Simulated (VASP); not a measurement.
The system is MgSe, a slab with vacuum.

```
Mg Se
1.0
     4.28112    0.00000    0.00000
    -2.14056    3.70755    0.00000
     0.00000    0.00000   24.60000
Mg Se
1 1
Direct
  0.33333 0.66667 0.33333
  0.66667 0.33333 0.33333
```

The cell was built by a generator and needn't be a form met in nature.

Base run:

```yaml
Program: VASP 6.6.1
Functional: PBE
Potentials_or_basis: VASP PAW PBE potentials, release 64 (Mg, Se)
Cutoff: 520 eV
k_mesh: 6 × 6 × 1
Occupations: gaussian, width 0.01 eV
Spin: no spin polarisation
```

Its results: band gap on the k mesh 2.80 eV, indirect (least direct gap 3.29 eV).

**Question.** The run is repeated on the same cell with these changes: functional from PBE to HSE06; further incar settings from ALGO = Normal; EDIFF = 1e-07; NBANDS = 11 to ALGO = Normal; EDIFF = 1e-06; NBANDS = 11. What comes out?

**Answer.** Band gap on the k mesh 3.80 eV, indirect (least direct gap 4.27 eV).

A k mesh can miss the band edges.

Not every run made on this cell is shown here.

Wall-clock times with 2 atoms in the input: PBE single point, 54 s; HSE06 single point, 5.2 min. They ran on one MPI rank of Intel Xeon Platinum 8259CL (Skylake/Cascade Lake). The times give a sense of scale, and aren't a controlled comparison. The hosts were shared with other jobs, which can slow a run.
